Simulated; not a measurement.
Ga2P3: from a trial structure to a relaxed crystal

All numbers below come from an electronic-structure code, DFT PBE, scalar-relativistic, plane waves, PAW.

Ga2P3 was placed on the sites of a reported Mg3P2 cell (Pn-3m, No. 224), with Ga in place of P, P in place of Mg, at a guessed volume.

The final relaxation ran on this input, with the default PAW datasets:

```yaml
crystal:
  lattice:
    - [5.840879142, 0.0, 0.0]
    - [0.0, 5.840879142, 0.0]
    - [0.0, 0.0, 5.840879142]
  atoms:
    - { symbol: Ga, position: [0.25, 0.25, 0.25] }
    - { symbol: Ga, position: [0.25, 0.75, 0.75] }
    - { symbol: Ga, position: [0.75, 0.75, 0.25] }
    - { symbol: Ga, position: [0.75, 0.25, 0.75] }
    - { symbol: P, position: [0.0, 0.5, 0.5] }
    - { symbol: P, position: [0.0, 0.5, 0.0] }
    - { symbol: P, position: [0.5, 0.0, 0.5] }
    - { symbol: P, position: [0.0, 0.0, 0.5] }
    - { symbol: P, position: [0.5, 0.0, 0.0] }
    - { symbol: P, position: [0.5, 0.5, 0.0] }
basis:
  ecutwfc: 420
kpoints:
  mp_grid: { grid: [6, 6, 6] }
hamiltonian:
  xc: pbe
scf:
  occupations: { method: gaussian, width: 0.1 }
output:
  forces: true
  stress: true
  eigenvalues: true
  write_density: true
  write_potential: true
  elf: true
  volumetric_format: npy
relax:
  adjacent_minimum: "off"
  f_tol: 0.01
  max_steps: 80
  cell: { stress_tol: 0.05 }
```

Launched as:

```bash
dft run input.yaml --threads 1 --pin off --max-ram 2560MiB --backend cpu --events-out ev --progress --plain --runs-dir out
```

It took 99 s on 1 thread of Intel(R) Xeon(R) Platinum 8259CL CPU @ 2.50GHz (Skylake/Cascade Lake), with other jobs on the host, peak memory 0.56 GiB.

End of the output:

```
SCF converged after 6 iterations
Free energy (F): -19663.357707 eV
Harris-Foulkes:  -19663.357707 eV  (|F-HF|=5.09e-11)
Internal energy: -19663.344246 eV  (E = F + TS)
E sigma→0 (E₀):  -19663.350976 eV
Entropy (-TS):   -0.013461 eV (-1.346 meV/atom)
Fermi energy:    7.254509 eV
--- Per-component energies (eV) ---
  E_band       = -235.058088
  E_kinetic    = 870.860794
  E_local      = -9192.446275  (includes V_loc(G=0)·N_el)
  E_nonlocal   = 1906.572297
  E_hartree    = 4231.917281
  E_xc         = -637.729342
  E_vxc        = -586.843479  (∫ρ·V_xc dr)
  E_paw        = -11375.267006  (= ΣΔE_a)
  E_vpaw       = -1697.036089  (= ΣTr[D̂ρ^β])
  E_aug_tail   = -0.000449  (compensation charges beyond the density's cutoff)
  E_ewald      = -5467.251546
  E_smearing   = -0.013461  (= −TS)
  E_closure    = 0.000000  (closes the sum)
  Σ components = -19663.357707   (vs F -19663.357707, Δ=0.00e0)
--- Forces (eV/Å), atoms counted from 1 ---
  atom   1  Ga     0.00000000     0.00000000     0.00000000
  atom   2  Ga     0.00000000     0.00000000     0.00000000
  atom   3  Ga     0.00000000     0.00000000     0.00000000
  atom   4  Ga     0.00000000     0.00000000     0.00000000
  atom   5  P      0.00000000     0.00000000     0.00000000
  atom   6  P      0.00000000     0.00000000     0.00000000
  atom   7  P      0.00000000     0.00000000     0.00000000
  atom   8  P      0.00000000     0.00000000     0.00000000
  atom   9  P      0.00000000     0.00000000     0.00000000
  atom  10  P      0.00000000     0.00000000     0.00000000
  max |Σ_I F_I| component: 2.31e-18 eV/Å
--- Stress (GPa, compression-positive) ---
        0.017041       0.000000       0.000000
        0.000000       0.017041       0.000000
        0.000000       0.000000       0.017041
  P = ⅓ Tr σ = 0.0170 GPa (0.170 kbar)
--- Relaxed structure (3 steps of the walk, 3 accepted, 1 SCFs on fresh bases) ---
  F+E_penalty+E_count = -19663.35770682 eV   max|allowed force component| = 3.533e-17 eV/Å   (the final SCF, on the basis selected at the relaxed cell)
  cell:  # Å, volume = 204.5658 Å³
    - [5.892202, 0.000000, 0.000000]
    - [0.000000, 5.892202, 0.0]
    - [0.000000, 0.0, 5.892202]
  atoms:
    - { symbol: Ga, position: [0.25, 0.25, 0.25] }
    - { symbol: Ga, position: [0.25, 0.750000, 0.750000] }
    - { symbol: Ga, position: [0.750000, 0.750000, 0.25] }
    - { symbol: Ga, position: [0.750000, 0.25, 0.750000] }
    - { symbol: P, position: [0.000000, 0.5, 0.5] }
    - { symbol: P, position: [0.000000, 0.5, 0.000000] }
    - { symbol: P, position: [0.5, 0.000000, 0.5] }
    - { symbol: P, position: [0.000000, 0.000000, 0.5] }
    - { symbol: P, position: [0.5, 0.000000, 0.000000] }
    - { symbol: P, position: [0.5, 0.5, 0.000000] }
```

Total energies depend on the potentials used, so only differences within one code and one set of settings carry meaning.

The result has space group Pn-3m (No. 224). Ga has 6 P at 2.55 Å; P has 4 Ga at 2.55 Å and 4 P at 2.95 Å.

Against the elements it lies at 0.28 eV/atom. Energies over the elements count from the elements' standard structures at the same level, with no empirical corrections.

For metals, differences of a few meV/atom aren't resolved.

Symmetry constrained the relaxation, so the result can be a saddle point.